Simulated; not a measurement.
## GdIn₃ in the AuCu3-type structure

Level of theory: DFT, PBE+U (U_eff = 6 eV on Gd 4f), scalar-relativistic, collinear spin; plane waves to 420 eV with PAW datasets, Γ-centred 6×6×6 mesh, 0.05 eV Gaussian smearing. The datasets are the program's generated set soft_2.

```
Gd In
1.0
     4.67837    0.00000    0.00000
     0.00000    4.67837    0.00000
     0.00000    0.00000    4.67837
Gd In
1 3
Cartesian
  0.0000 0.0000 0.0000
  0.0000 2.3392 2.3392
  2.3392 2.3392 0.0000
  2.3392 0.0000 2.3392
```

The start was a prototype's sites filled with these elements, not a measured cell.

The geometry is fixed. Moments are started on Gd in several ways. q is the propagation vector of an order in a doubled cell, in units of this cell's reciprocal vectors; doubled cells take an equivalent mesh or are counted from a ferromagnetic run in the same cell, unless said otherwise. Energies count from the first row, the state in which the cell was relaxed.

The starts:
- ferromagnetic
- no spin polarisation
- antiparallel, q = (0, 0, 1/2)
- antiparallel, q = (0, 1/2, 1/2)
- antiparallel, q = (1/2, 1/2, 1/2)

(1) Which start ends lowest?

Answer:

(1) Lowest: antiparallel, q = (0, 1/2, 1/2), though «antiparallel, q = (0, 0, 1/2)» lies within 0.9 meV/atom, too near to part.

```tsv
start	largest typed moment (μB)	ΔE (meV/atom)	gap on the mesh (eV)	P (GPa)	final spin moments (μB)
ferromagnetic	7.86*	0.0	metal	0.0	Gd 7.14
no spin polarisation	0.00	2454.8	metal	1.2	none
antiparallel, q = (0, 0, 1/2)	7.00*	-2.9	metal	-0.2	Gd 7.18, -7.18
antiparallel, q = (0, 1/2, 1/2)	7.00*	-3.7	metal	-0.2	Gd 7.20, -7.20
antiparallel, q = (1/2, 1/2, 1/2)	7.00*	-1.7	metal	-0.1	Gd 7.17, -7.17
```

A star marks runs that didn't start from the typed moments alone: they went on from the state of an earlier run.

The program noted a lower state or an instability beside: antiparallel, q = (1/2, 1/2, 1/2). The lower rows of the table may be what it saw.

The row without spin polarisation prices the pairing of the open shell's electrons, in one of several fillings that the shell can take under U, not a magnetic ordering energy.

Only orders that fit these small cells were tried, so the real crystal's order may be another.

These numbers lack spin–orbit coupling. Site moments are of spin, integrated over atomic spheres.

Run times: 7 of the runs behind this (inputs of 4 to 8 atoms) took 6.8 s to 4.9 min of wall time each (median 16 s), on 2 threads of Arm Neoverse V2. Launch command: `dft run input.yaml --threads 2 --pin off --max-ram 2662MiB --backend cpu --events-out ev --progress --plain --runs-dir out`. The hosts were shared with other jobs. The program was a development build.
